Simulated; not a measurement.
Cu Kα1 powder pattern (kinematic, no thermal factors).
```csv
2θ (°),relative intensity,assignment
15.55,9,1 0 0
22.07,8,1 1 0
27.11,1,1 1 1
31.40,100,2 0 0
35.23,5,2 1 0
38.72,4,2 1 1
45.01,72,2 2 0
47.90,2,3 0 0
50.67,2,3 1 0
55.91,25,2 2 2
58.41,1,3 2 0
60.84,2,3 2 1
65.54,11,4 0 0
67.83,1,4 1 0
74.48,31,4 2 0
83.05,23,4 2 2
87.26,1,5 1 0
```

The pattern is computed from a structure relaxed with the program, DFT PBE, scalar-relativistic, plane waves, PAW. No spin polarisation. Its elements are Cd, Mg, Se.

Give the structure.

MgCd3Se4.
Space group Pm-3m (No. 221). a = 5.693 Å, b = 5.693 Å, c = 5.693 Å, α = 90.00°, β = 90.00°, γ = 90.00°
```json
{"atom": "Mg", "site": "1a", "symmetry": "m-3m", "x": "0.0000", "y": "0.0000", "z": "0.0000"}
{"atom": "Cd", "site": "3c", "symmetry": "4/mm.m", "x": "0.5000", "y": "0.0000", "z": "0.5000"}
{"atom": "Se", "site": "3d", "symmetry": "4/mm.m", "x": "0.0000", "y": "0.5000", "z": "0.0000"}
{"atom": "Se", "site": "1b", "symmetry": "m-3m", "x": "0.5000", "y": "0.5000", "z": "0.5000"}
```

A pattern alone doesn't exclude other cells with like lines; this is the one computed.

Another cell of MgCd3Se4 relaxed alike, in P-43m, lies 125 meV/atom lower, so this cell isn't the stable form at this level.

It was reached by relaxing an invented guess, and it needn't be the stable form of this composition.

Wall times with 8 atoms in the input, where recorded: PBE cell relaxation (2 runs), 65 s to 1.8 min each; PBE single point, 2.3 min. They ran on one thread of Arm Neoverse V2. The times give a sense of scale, and aren't a controlled comparison. The hosts were shared with other jobs. The program was a development build.
